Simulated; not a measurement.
Relaxing Sc₃Ir

These are results of DFT PBE, scalar-relativistic, plane waves, PAW, not measurements. Cutoff 420 eV, Γ-centred k mesh, Gaussian smearing, no spin polarisation in the final step.

The start puts Sc₃Ir on the ReO3 structure type (Pm-3m, No. 221), with Ir in place of Re, Sc in place of O, at a guessed volume.

```yaml
crystal:
  lattice:
    - [4.48329, 0.00000, 0.00000]
    - [0.00000, 4.48329, 0.00000]
    - [0.00000, 0.00000, 4.48329]
  atoms:
    - { symbol: Sc, position: [0.50000, 0.00000, 0.00000] }
    - { symbol: Sc, position: [0.00000, 0.50000, 0.00000] }
    - { symbol: Sc, position: [0.00000, 0.00000, 0.50000] }
    - { symbol: Ir, position: [0.00000, 0.00000, 0.00000] }
```

Cell and atoms relax at zero pressure; the relaxation can't lower the symmetry of the start. After a coarse first stage the cell is made exact in the group found at 0.06 Å.

Formation energies are uncorrected and refer to the elements' standard structures at the same level.

Problem. What does it relax into?

Solution. It keeps Pm-3m (No. 221). The result has the ReO3 structure. Conventional cell: a = 5.106 Å. Around Sc lie 2 Ir at 2.55 Å; Ir is coordinated by 6 Sc at 2.55 Å.

Space group Pm-3m (No. 221). a = 5.106 Å, b = 5.106 Å, c = 5.106 Å, α = 90.00°, β = 90.00°, γ = 90.00°
```csv
atom,site,symmetry,x,y,z
Sc,3d,4/mm.m,0.5000,0.0000,0.0000
Ir,1a,m-3m,0.0000,0.0000,0.0000
```

Problem. What are its volume, energy, density and gap?

Solution. The volume per atom is 33.28 Å³ and the density is 4.08 g/cm³. The energy over the elements is -0.02 eV/atom. The gap on the 10×10×10 mesh is 0 eV (a metal).

The final run used a 10×10×10 mesh on its 4-atom cell and 0.10 eV smearing. The k mesh leaves about 4 meV/atom of noise in metals. Spin–orbit coupling is left out. A structure relaxed within its symmetry needn't be a true minimum. The steps took of the order of 70 core-seconds in all.

Cost: 3 runs of about 1.2 core-minutes in all, on Intel Xeon Platinum 8488C (Sapphire Rapids) (shared hosts).